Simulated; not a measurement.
The cell is GePbS2, ordered on the rocksalt lattice (R-3m) with 4 atoms a cell; cell and atoms were relaxed with r2SCAN. The symmetry is R-3m (No. 166, trigonal); conventional cell a = 4.009 Å, c = 19.876 Å, 23.06 Å³ an atom. Ge has 6 S at 2.75 Å; Pb has 6 S at 2.95 Å; S has 3 Ge at 2.75 Å and 3 Pb at 2.95 Å.

```
Ge Pb S
1.0
     2.00470    1.15741    6.62524
    -2.00470    1.15741    6.62524
     0.00000   -2.31482    6.62524
Ge Pb S
1 1 2
Direct
  0.00000 0.00000 0.00000
  0.50000 0.50000 0.50000
  0.25894 0.25894 0.25894
  0.74106 0.74106 0.74106
```

The questions ask for values computed with a PAW code on this geometry. These are computed values for a non-magnetic cell that may be hypothetical; none is a measurement.

(1) What gap does r2SCAN give, and where are the band edges?

(2) Estimate the gap with PBE on 8×8×8.

(3) How does the gap change from r2SCAN to PBE+SOC (8×8×8)?

(4) What do these levels agree on?

Answers

(1) With r2SCAN the gap is 0.28 eV and direct, at F.

(2) The PBE gap is direct at F: 0.11 eV. The gap differs by -0.17 eV from r2SCAN's.

(3) PBE+SOC gives an indirect gap of 0.02 eV, from Γ to F; the least direct gap is 0.10 eV at F. (This is within a few times the smearing of 0.02 eV, so the filling near the edges can be smeared.) Spin-orbit coupling itself accounts for -0.094 eV. The gap differs by -0.26 eV from r2SCAN's.

(4) For gaps to 0.1 eV, spin-orbit coupling (up to 0.09 eV here) is at the margin. The levels disagree on the kind of gap: direct with PBE, r2SCAN; indirect with PBE+SOC.

Only the levels marked +SOC include spin-orbit coupling.

Gaps or overlaps of about a tenth of an eV are at the limit of these meshes: between the points read a gap can be smaller or closed.

Small gaps with spin-orbit coupling can be splittings of inverted bands, not the fundamental gap; semilocal functionals often invert bands that the real crystal keeps in order.

Time and hardware: 5 timed runs behind this (inputs of 4 atoms) took 7.4 to 37 s of wall time each (median 33 s), on 2 threads of Arm Neoverse V1. Of these: PBE band structure, 7.4 s; r2SCAN single point, 14 s; r2SCAN relaxation, 33 s; PBE relaxation, 36 s. Launch command: `dft run input.yaml --threads 2 --pin off --max-ram 2211MiB --backend cpu --events-out ev --progress --plain --runs-dir out`. Each time covers all that its run computed. The hosts were shared, so the times are rough. The program was a development build.
